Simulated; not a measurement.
# Which starts lead to the lowest Nb2PdS5 cell?

Level of theory: DFT PBE, scalar-relativistic, plane waves, PAW. The screen uses 420 eV, coarse Γ-centred meshes (up to 0.6 Å⁻¹ on the start cell), Gaussian smearing of 0.15 eV, tolerances of 0.08 eV/Å and 0.8 GPa and 16 steps at most, with the symmetry of each start kept. No spin polarisation. Energies are free energies per atom, good to about 0.1 eV/atom between metallic cells, end volumes are rough, and groups of ends are read at 0.1 Å.

The candidates are structure types from databases with the species swapped, cells proposed by chemical analogy and random cells on Wyckoff sites, with guessed sizes.

```csv
#,made from,sites,V start (Å³/atom)
1,random sites (P4/mmm),"Nb 2g; Pd 1a; S 4n, 1b",25.5
2,proposed by analogy (C2/m),"Nb 4i, 4i; Pd 2c, 2a; S 4i, 4i, 4i, 4i, 4i",19.7
3,Cs2MnF5 cell (P4/mmm),"Nb 2e; Pd 1a; S 4j, 1b",20.2
4,random sites (P6/mmm),"Nb 2e; Pd 1b; S 3f, 2e",21.0
5,proposed by analogy (Cmcm),"Nb 8f; Pd 4c; S 8f, 8f, 4c",19.7
6,random sites (I4/mmm),"Nb 4e; Pd 2a; S 8f, 2b",23.0
7,proposed by analogy (Cmcm),"Nb 8f; Pd 4c; S 8f, 4c, 8f",19.7
8,Tb2Mg5Ag cell (R-3m),"Nb 6c; Pd 3a; S 6c, 6c, 3b",24.4
9,Sr2H5Rh cell (I4mm),"Nb 4b; Pd 2a; S 8c, 2a",20.2
10,random sites (P4/mmm),"Nb 2f; Pd 1a; S 4l, 1c",25.2
11,random sites (P4/mmm),"Nb 2h; Pd 1b; S 4o, 1c",25.2
12,Al5CuMo2 cell (P4/mmm),"Nb 1a, 1d; Pd 1b; S 4i, 1c",19.1
13,random sites (I-4m2),"Nb 4f; Pd 2c; S 8g, 2b",21.0
14,random sites (P6mm),"Nb 2b; Pd 1a; S 3c, 2b",24.5
15,LuAl2Pd5 cell (I4/mmm),"Nb 4e; Pd 2a; S 8g, 2b",20.2
16,random sites (P4mm),"Nb 2c; Pd 1b; S 4f, 1a",22.5
17,random sites (I4/mmm),"Nb 4d; Pd 2b; S 4c, 4e, 2a",24.9
18,random sites (Cmmm),"Nb 4l; Pd 2a; S 4j, 4f, 2d",23.4
```

**Question.** What does the screen give?

**Answer.** The lowest end has space group C2/m (No. 12) and 19.4 Å³/atom; only candidate 2 reaches it. The lowest start before relaxing, candidate 2, is that one. 1 other end lies within 0.1 eV/atom of it, so the top isn't resolved yet.

```csv
#,E start (eV/atom),E end (eV/atom),end group,V end (Å³/atom),finished,same end as
2,0.04,0.00,C2/m,19.4,yes,-
7,0.17,0.08,Cmcm,22.5,yes,-
5,0.41,0.26,Cmcm,21.8,yes,-
15,0.95,0.56,I4/mmm,15.8,yes,-
6,1.23,0.67,I4/mmm,28.4,yes,-
8,1.74,0.75,R-3m,15.5,yes,-
17,1.81,0.76,I4/mmm,16.4,yes,-
12,1.23,0.86,P4/mmm,15.9,yes,-
9,2.61,0.88,I4mm,15.9,yes,-
13,1.20,0.89,I-4m2,22.4,yes,-
16,5.21,1.00,P4mm,18.7,stopped early,-
14,3.00,1.02,P6mm,21.8,stopped early,-
11,5.03,1.09,P4/mmm,36.2,yes,-
4,2.25,1.30,P6/mmm,30.2,yes,-
3,3.45,1.42,P4/mmm,18.6,yes,-
18,3.54,1.75,Cmmm,24.7,stopped early,-
1,4.63,2.26,P4/mmm,38.2,yes,-
10,19.69,2.38,P4/mmm,31.2,stopped early,-
```

Energies count from the lowest end; groups are read at 0.1 Å. Cells stopped early, at the step cap or the time limit, are upper bounds. Ends are matched loosely, so a merged end can be a slightly distorted copy, and ends listed apart can be strained forms of one structure.

Weakly bound directions are ill-defined at this level, which has no dispersion term (Cmcm at 22.5 Å³/atom), and this can change margins and order among such cells. The runs shown took about 18 CPU minutes on Arm Neoverse V2, a shared host. Some types were kept out of the candidates beforehand, so the set may lack a known form.
